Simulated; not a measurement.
# A strain series on GaP (zincblende): uniaxial along [111], other directions held

GaP built on the zincblende prototype, relaxed with r2SCAN, then strained (uniaxial along [111], other directions held; changes of length per length, axes as in the cell below) with the atoms relaxed again within the symmetry that is left. Space group F-43m (No. 216), cubic; a = 5.451 Å in the conventional setting, 20.24 Å³ an atom. Ga has 4 P at 2.36 Å; P has 4 Ga at 2.36 Å. Calculated for a static, non-magnetic cell.

```yaml
crystal:
  lattice:
    - [0.00000, 2.72540, 2.72540]
    - [2.72540, 0.00000, 2.72540]
    - [2.72540, 2.72540, 0.00000]
  atoms:
    - { symbol: Ga, position: [0.00000, 0.00000, 0.00000] }
    - { symbol: P, position: [0.25000, 0.25000, 0.25000] }
```

Gaps are the least over each mesh (PBE 8×8×8, r2SCAN 8×8×8, HSE06 6×6×6 when unstrained) and the special points, which keep their unstrained names; stress is the change from the unstrained cell, compression positive.

```tsv
strain (%)	gap, PBE (eV)	gap, r2SCAN (eV)	gap, HSE06 (eV)	edges, HSE06	stress along the strain, r2SCAN (GPa)	energy rise, r2SCAN (meV/atom)
-1.5	1.476	1.724	2.139	Γ → Γ–X (0.86)	+2.87	2.7
0.0	1.592	1.844	2.260	Γ → Γ–X (0.85)	0.00	0.0
+2.0	1.500	1.843	2.241	Γ → X	-3.55	4.5
+3.31	1.391	1.740	2.187	Γ → X	-5.69	12.1
```

Between zero and the nearest strains the slope of the HSE06 gap against strain is +0.081 eV per percent for negative and -0.010 for positive strain; it falls either way, as happens when edge states split or other valleys take over. With r2SCAN the edges change from Γ → X (indirect) to Γ → L (indirect) between +2.0 and +3.31 %.

Where an edge lies off the special points, it is a point of the mesh or the k point where a search put PBE's edge or least direct gap, reused for the other functionals, whose own edges may lie a little apart.

The meshes of the hybrids are coarse, so their gaps aren't converged to the digits shown.

Wall-clock times with 2 atoms in the input: PBE single point (4 runs), 0.78 to 2.9 s each; r2SCAN single point (4 runs), 1.4 to 5.3 s each; HSE06 single point (4 runs), 20 to 77 s each. They ran on 4 threads of various Intel Xeon processors. Launch command of the longest: `dft run input.yaml --threads 4 --pin off --max-ram 4608MiB --backend cpu --events-out ev --progress --plain --runs-dir out`. This isn't a like-for-like benchmark. The hosts were shared, so the times are rough. The program was a development build.
